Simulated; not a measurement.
## rocksalt-structured ThSi

Level of theory: DFT, PBEsol, scalar-relativistic, no spin polarisation; plane waves to 420 eV with PAW datasets, 10×10×10 k-mesh, Gaussian smearing of 0.05 eV. The datasets are the program's generated set soft_2.

```
Th Si
1.0
     0.00000    2.98369    2.98369
     2.98369    0.00000    2.98369
     2.98369    2.98369    0.00000
Th Si
1 1
Direct
  0.50000 0.50000 0.50000
  0.00000 0.00000 0.00000
```

The start was a prototype's sites filled with these elements. The Crystallography Open Database lists the compound in space group Pnma, so this is a trial structure.

The cell is relaxed to zero pressure at this level.

The cell has space group Fm-3m (read at 0.01 Å). In it the stress is -0.01, -0.01, -0.01, 0.00, 0.00, 0.00 GPa and the largest force component 0.000 eV/Å. Each change below starts from this cell, without further relaxation. Stress is in GPa, positive in compression, in the order xx, yy, zz, yz, xz, xy; energies are counted from the cell above and are free energies with the smearing's entropy, which match forces and stress in a metal.

Task: What happens when atom 1 (Th) is moved by 0.20 Å along z?

Result: The energy changes by 114.0 meV per cell, and the force on it along the shift is -1.198 eV/Å (−F/u = 5.99 eV/Å²). Stress: -0.53, -0.53, 4.00, 0.00, 0.00, 0.00.
```
atom  Fx (eV/Å)     Fy      Fz
 Th1      0.000  0.000  -1.198
 Si2      0.000  0.000   1.198
```
In a harmonic crystal the energy would rise by −½F·u = ½ × 5.99 × 0.20² eV = 119.8 meV, close to the run's value; the rest is anharmonic or numerical.

Task: What stress follows from an engineering strain of 3 % in zz, atoms carried along?

Result: -0.86, -0.86, -5.73, 0.00, 0.00, 0.00 GPa; the energy changes by 30.1 meV per cell.
The change of the stress over the strain gives a clamped-atom stiffness of about 191 GPa for this component, a secant value that lies under the elastic constant in tension and over it in compression, by several per cent for each per cent of strain.
In a harmonic crystal the energy would rise by V(½Cε² − σ₀ε), with σ₀ the stress of the unstrained cell, = 28.5 meV, close to the run's value; the rest has the sign of the anharmonic part, which a secant stiffness overstates.

No spin–orbit coupling, a notable omission for heavy elements.

Cost: 3 timed runs behind this (PBEsol single point; inputs of 2 atoms) took 0.95 to 1.5 s of wall time each, on 4 threads (processor not recorded). The program was a development build.
